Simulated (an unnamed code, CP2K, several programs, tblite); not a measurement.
Energy against volume for ZnCSb2, ordered on the zincblende lattice (Pmn2_1) with 8 atoms a cell, at fixed shape and fractional coordinates, computed by several methods (PBE and r2SCAN, where shown, with plane waves in the unnamed code); the cell shown is that of r2SCAN. With free coordinates or axes held, a curve is too stiff, and on another method's shape its minimum isn't the method's own volume. The symmetry is Pmn2_1 (No. 31, orthorhombic); conventional cell a = 3.941 Å, b = 8.008 Å, c = 5.455 Å, 21.52 Å³ an atom. Zn has 4 Sb at 2.56–2.63 Å; Sb has 1 C at 2.23 Å and 3 Zn at 2.56–2.59 Å; C has 4 Sb at 2.21–2.32 Å; Sb has 3 C at 2.21–2.32 Å and 1 Zn at 2.63 Å. Simulation only: spin-unpolarised, and no claim that this is the phase found in nature. Energies count from each curve's lowest point; fits are third-order Birch-Murnaghan.

```
Zn Sb C
1.0
     3.94116    0.00000    0.00000
     0.00000    8.00814    0.00000
     0.00000    0.00000    5.45525
Zn Sb C
2 4 2
Cartesian
  0.0000 5.0482 -0.0169
  1.9706 2.9600 2.7108
  1.9706 5.2967 3.8305
  0.0000 2.7115 1.1029
  1.9706 0.8692 4.3027
  0.0000 7.1389 1.5751
  0.0000 0.7422 0.0666
  1.9706 7.2659 2.7942
```

Task: GFN1-xTB (tblite), on the shape of the cell shown, as a cluster of 48 atoms at the zone centre, gives

| V (Å³/atom) | E (meV/atom) |
| --- | --- |
| 18.939 | 95.84 |
| 20.231 | 20.37 |
| 21.522 | 0.00 |
| 22.813 | 17.31 |
| 24.105 | 60.77 |

What equilibrium volume and bulk modulus follow?

Result: V₀ = 21.49 Å³ an atom and B₀ = 78 GPa.

light PBE (260 eV, its own mesh), on the shape of the cell shown:
```csv
V (Å³/atom),E (meV/atom)
19.800,71.73
20.661,32.59
21.522,0.00
22.383,3.23
23.244,6.63
24.105,15.10
```
The points scatter about a smooth fit, as a low cutoff and a light mesh can make them, so no fit is quoted.

Task: PBE/SZV (CP2K), on the shape of the cell shown, gives
```
V (Å³/atom)  E (meV/atom)
     18.939        211.17
     20.231         83.74
     21.522         19.11
     22.813          0.00
     24.105         16.08
```
What equilibrium volume and bulk modulus follow?

Result: V₀ = 22.80 Å³ an atom and B₀ = 75 GPa.

Task: r2SCAN, on the shape of its own relaxed cell, gives
```tsv
V (Å³/atom)	E (meV/atom)
20.231	20.60
20.876	4.85
21.522	0.00
22.168	4.36
22.813	16.51
```
What equilibrium volume and bulk modulus follow?

Result: V₀ = 21.52 Å³ an atom and B₀ = 76 GPa.

PBE/DZVP (CP2K), on the shape of the cell shown:
```
V (Å³/atom)  E (meV/atom)
     18.939        161.90
     20.231         57.97
     21.522          9.30
     22.813          0.00
     24.105         20.89
```
V₀ = 22.50 Å³ an atom and B₀ = 68 GPa.

Wall times, where recorded: PBE single point in the unnamed code (6 runs, 8 atoms), 1.4 to 3.6 s each on 2 threads; r2SCAN single point in the unnamed code (5 runs, 8 atoms), 31 to 36 s each on 2 threads. They ran on Arm Neoverse V2. Each time covers all that its run computed. The hosts were shared, and the unnamed code was a development build.
